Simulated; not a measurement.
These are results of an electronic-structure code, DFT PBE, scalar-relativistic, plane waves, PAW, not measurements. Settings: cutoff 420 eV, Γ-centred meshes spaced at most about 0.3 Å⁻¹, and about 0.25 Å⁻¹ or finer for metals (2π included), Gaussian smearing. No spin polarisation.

These are static total energies at zero pressure.

Task: Order these relaxed structures of Sc4BSb3 by energy, lowest first, with the energy over the lowest of them.
1.

```
CELL_PARAMETERS angstrom
3.62008 0.00000 0.00000
0.00000 7.17719 0.00000
0.00000 0.00000 7.10642
ATOMIC_POSITIONS crystal
Sc 0.00000 0.21473 0.96654
Sc 0.50000 0.22365 0.53719
Sc 0.00000 0.78527 0.96654
Sc 0.50000 0.77635 0.53719
B 0.50000 0.00000 0.82012
Sb 0.00000 0.00000 0.31311
Sb 0.00000 0.50000 0.67796
Sb 0.50000 0.50000 0.18135
```

2.

```
CELL_PARAMETERS angstrom
8.29455 0.00000 0.00000
-4.14727 7.18329 0.00000
0.00000 0.00000 3.20612
ATOMIC_POSITIONS crystal
Sc 0.13192 0.86808 0.50000
Sc 0.13192 0.26384 0.50000
Sc 0.73616 0.86808 0.50000
Sc 0.66667 0.33333 0.50000
B 0.00000 0.00000 0.00000
Sb 0.49406 0.50594 0.00000
Sb 0.49406 0.98813 0.00000
Sb 0.01187 0.50594 0.00000
```

Result: 1 (0 meV/atom), 2 (22 meV/atom). Forms: cell 1 Pmm2; cell 2 P-6m2. Both come from invented guesses. The lowest form computed isn't among them: it has space group Pmm2 (No. 25), 22.8 Å³/atom and lies 11 meV/atom below the best shown.

The k mesh leaves some 4 meV/atom of noise in the energy of each metallic cell. Spin–orbit coupling, which can matter for Sb, is left out. Cells relaxed within their symmetry can be saddle points. Some types were kept out of the candidates beforehand, so the set may lack a known form.
